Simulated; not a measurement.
Method: DFT PBE, scalar-relativistic, plane waves, PAW. All cells share a 420 eV cutoff and Γ-centred k meshes spaced at most about 0.3 Å⁻¹ (2π included). No spin polarisation.

All energies are static (0 K, no zero-point motion).

Two forms of Mg2BeS3 were relaxed alike.

A.

```xyz
12
Lattice="3.6647 0.0000 0.0000 -1.8324 3.1737 0.0000 0.0000 0.0000 17.9607" Properties=species:S:1:pos:R:3 pbc="T T T"
Mg    0.0000    2.1158   10.5812
Mg    0.0000    0.0000    4.6753
Mg    1.8324    1.0579    1.6009
Mg    0.0000    0.0000   13.6556
Be    1.8324    1.0579    7.8769
Be    0.0000    2.1158   16.8573
S     1.8324    1.0579    5.8939
S     0.0000    0.0000    8.7260
S     0.0000    2.1158    2.9096
S     0.0000    2.1158   14.8743
S     0.0000    0.0000   17.7063
S     1.8324    1.0579   11.8899
```

B.

```xyz
12
Lattice="5.7985 -3.3455 0.0000 5.7985 3.3455 0.0000 0.0000 0.0000 6.1337" Properties=species:S:1:pos:R:3 pbc="T T T"
Mg    7.6710    1.1550    3.0568
Mg    3.9259   -1.1550    6.1236
Mg    3.9259    1.1550    3.0568
Mg    7.6710   -1.1550    6.1236
Be    5.7985    2.3019    6.1059
Be    5.7985   -2.3019    3.0390
S     4.0596    1.2308    0.5939
S     7.5373    1.2308    0.5939
S     5.7985   -2.4696    0.8966
S     7.5373   -1.2308    3.6607
S     4.0596   -1.2308    3.6607
S     5.7985    2.4696    3.9635
```

Question: Which would you expect to be lower, and how large is the difference?

Answer: B is lower, by 100 meV/atom. A has space group P6_3mc (No. 186), 17.4 Å³/atom and a gap of 2.37 eV on its mesh; B has Mg and Be ordered on wurtzite sites, space group Cmc2_1 (No. 36), 19.8 Å³/atom and a gap of 3.74 eV. Counting S atoms around Be and Mg (those within 1.25 times the shortest such distance or 1.15 times the sum of covalent radii, 1.27 where that leaves under three; a plus sign parts nearer from farther groups), A has Mg 3+3, Be 1+3 and B has Mg 4, Be 4. The lower one is the more open, so pressure narrows the difference. In A, Mg on its first site is surrounded by 3 S at 2.49 Å and 3 S at 2.81 Å; around Be lie 1 S at 1.98 Å and 3 S at 2.28 Å; around S on its first site lie 1 Be at 1.98 Å and 3 Mg at 2.44 Å; 3 more sites not described. In B, Mg is surrounded by 4 S at 2.46–2.47 Å; Be has 4 S at 2.13–2.15 Å; S on a site of symmetry 1 has 1 Be at 2.13 Å and 3 Mg at 2.46–2.47 Å; 1 more site not described. Both come from invented guesses.

Kohn–Sham gaps at this level usually fall short of measured ones. Cells relaxed within their symmetry can be saddle points.
